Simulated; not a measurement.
# MgSe (Pnma)

The calculation used an electronic-structure code, DFT PBE, scalar-relativistic, plane waves, PAW.

Plane waves to 420 eV, a k mesh through Γ of 4×6×4 on the computed 8-atom cell and Gaussian smearing (0.02 eV); no spin polarisation.

The structure is relaxed at this level of theory with its symmetry kept, and needn't be the ground state of this composition.

```cif
data_structure
_symmetry_space_group_name_H-M 'P 1'
_symmetry_Int_Tables_number 1
_cell_length_a 6.8913
_cell_length_b 4.4022
_cell_length_c 7.4273
_cell_angle_alpha 90.000
_cell_angle_beta 90.000
_cell_angle_gamma 90.000
_cell_volume 225.33
loop_
_atom_site_label
_atom_site_type_symbol
_atom_site_fract_x
_atom_site_fract_y
_atom_site_fract_z
_atom_site_occupancy
Mg1 Mg 0.84488 0.75000 0.39874 1
Mg2 Mg 0.65512 0.25000 0.89874 1
Mg3 Mg 0.34488 0.75000 0.10126 1
Mg4 Mg 0.15512 0.25000 0.60126 1
Se1 Se 0.77242 0.25000 0.57085 1
Se2 Se 0.72758 0.75000 0.07085 1
Se3 Se 0.27242 0.25000 0.92915 1
Se4 Se 0.22758 0.75000 0.42915 1
```

| Item | Value |
| --- | --- |
| Space group | Pnma (No. 62) |
| Volume per atom | 28.17 Å³ |
| Formation energy from the elements' standard states (uncorrected) | -1.206 eV/atom |
| Kohn–Sham band gap | 2.39 eV |
| Orbital (Löwdin) character of the top 1 eV of the valence band | Se 4p 97 % |
| Orbital (Löwdin) character of the lowest 1 eV of the conduction band | Mg 3s 63 %, Se 4s 20 %, Se 4p 14 % |
| Bader charge by site (e) | Mg (4 in the cell) 1.60, Se (4 in the cell) -1.60 |

The cell was found from a structure generator's guess, not taken from experiment. Kohn–Sham gaps at this level usually fall short of measured ones. Löwdin shares on free-atom orbitals overweight diffuse shells in the empty bands.

Wall time of the runs with 8 atoms in the input, where recorded: PBE cell relaxation, 3.3 min; PBE single point, 3.8 min. They ran on one thread of Arm Neoverse V1. Launch command: `dft run input.yaml --threads 1 --pin off --max-ram 2560MiB --backend cpu --events-out ev --progress --plain --runs-dir out`. Each time covers all that its run computed. The hosts were shared, and the program was a development build.
